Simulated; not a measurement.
## Structure search for Ca3Y2

Level of theory: DFT PBE, scalar-relativistic, plane waves, PAW. All cells share a 420 eV cutoff and Γ-centred k meshes spaced at most about 0.3 Å⁻¹ (about 0.25 or finer for metals, 2π included). No spin polarisation.

Energies over the elements count from the elements' standard structures at the same level, with no fitted energy shifts.

Temperature and zero-point effects are left out. Only the structures computed here compete, so a lower one can exist.

Invented guesses were relaxed alike, and ends that match in structure were merged. ΔE counts from the first row. Coordination counts all near atoms (those within 1.25 times the shortest distance at each site; a plus sign parts nearer from farther groups; a slash parts the counts of unlike sites).

```tsv
#	reached from	type and space group	atoms	Å³/atom	coordination	ΔE (meV/atom)	gap on mesh (eV)
1	Ti2Cu3 type (P4/nmm)	P4/nmm (No. 129)	10	37.7	Ca 12, Y 12	0	0.00
2	random cell	R-3m (No. 166)	5	36.6	Ca 8+6, Y 8+6	56	0.00
3	Gd3Pd2 type (P4/mbm)	P4/mbm (No. 127)	10	38.3	Ca 12/14, Y 11	126	0.00
```

The lowest: Space group P4/nmm (No. 129), tetragonal, a = 3.741 Å, c = 26.962 Å. Ca on its first site has 4 Y at 3.73 Å, 4 Ca at 3.74 Å and 4 Ca at 3.97 Å; around Ca on its second site lie 4 Y at 3.73 Å and 8 Ca at 3.74–3.96 Å; Ca on its third site has 8 Ca at 3.74–3.96 Å and 4 Y at 3.75 Å; Y on its first site has 4 Y at 3.48 Å, 4 Y at 3.74 Å and 4 Ca at 3.75 Å; Y on its second site has 8 Ca at 3.73 Å and 4 Y at 3.74 Å. Its energy over the elements is +0.09 eV/atom. A positive value: parting into the elements would lower its energy. An observed structure of this formula, if there is one, may be missing.

```
Ca Y
1.0
     3.74073    0.00000    0.00000
     0.00000    3.74073    0.00000
     0.00000    0.00000   26.96162
Ca Y
6 4
Direct
  0.50000 0.00000 0.05494
  0.50000 0.00000 0.25026
  0.50000 0.00000 0.64059
  0.00000 0.50000 0.74974
  0.00000 0.50000 0.94506
  0.00000 0.50000 0.35941
  0.50000 0.00000 0.45809
  0.50000 0.00000 0.84748
  0.00000 0.50000 0.54191
  0.00000 0.50000 0.15252
```

The second: Space group R-3m (No. 166), trigonal, a = 5.947 Å, c = 17.910 Å. Around Ca on a site of symmetry 3m lie 4 Y at 3.56–3.63 Å, 4 Ca at 3.59–3.64 Å, 3 Ca at 4.18 Å and 3 Y at 4.19 Å; around Ca on a site of symmetry -3m lie 2 Ca at 3.59 Å, 6 Y at 3.63 Å and 6 Ca at 4.18 Å; Y is surrounded by 7 Ca at 3.56–3.63 Å, 1 Y at 3.60 Å, 3 Y at 4.17 Å and 3 Ca at 4.19 Å. Counting all near atoms, the first has Ca 12, Y 12 and the second has Ca 8+6, Y 8+6. Cells relaxed within their symmetry can be saddle points. Some structure types and database cells were kept out of the candidates from the start, so a known form may be missing.
